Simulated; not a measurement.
**Stability of a relaxed cell of SiO₂F**

Atoms and cell were relaxed at zero pressure (19.1 % in volume from the start). The relaxed cell:

```
F O Si
1.0
     2.66708    0.00000    0.00000
    -1.33354    2.30976    0.00000
     0.00000   -1.53984    6.66672
F O Si
1 2 1
Direct
  0.00000 0.00000 0.00000
  0.21131 0.42263 0.63394
  0.78869 0.57737 0.36606
  0.50000 0.00000 0.50000
```

Space group R-3m (No. 166); conventional cell a = 2.667 Å, b = 2.667 Å, c = 20.000 Å, α = 90.00°, β = 90.00°, γ = 120.00°.

Computed with plane-wave PAW DFT: r2SCAN, 500 eV cutoff, 8×8×8 Γ-centred mesh, fermi-dirac occupations of width 0.100 eV. Spin: none; no U, no spin-orbit coupling.

**Question.** Where does it lie against the elements?

**Answer.** -1.670 eV an atom at 0 K against the elements' lowest computed crystals and the free molecules of gases, with no empirical correction.

**Question.** Does it lie on the convex hull?

**Answer.** Among the phases that we computed and relaxed alike, the lowest mixture with other formulas is 12 % O₂ + 31 % SiF$_{4}$ + 56 % SiO$_{2}$ (shares of atoms). The cell lies 1086 meV an atom above it, so it would gain by splitting into them.

The start was: a known structure type with other elements put in, at an estimated volume. An invented cell need not be a known compound.

Caveats: an odd electron count without spin, so a state with a moment may lie lower; differences under 20 meV an atom lie within the error of meshes and cutoff; the relaxation keeps the start's symmetry, so a distorted cell may lie lower; a metal without spin among anions, where moments or a distortion may lower the energy; the k mesh is coarse if the cell is a metal; no dispersion correction, which matters between weakly bound layers.

The run behind this (4 atoms in its input) took 89 s (wall time) on 2 threads of Arm Neoverse V1, with a peak memory of 0.46 GiB. Command: `dft run input.yaml --threads 2 --pin off --max-ram 2560MiB --backend cpu --events-out ev --progress --plain --runs-dir out`. The host was shared, and the program was a development build.
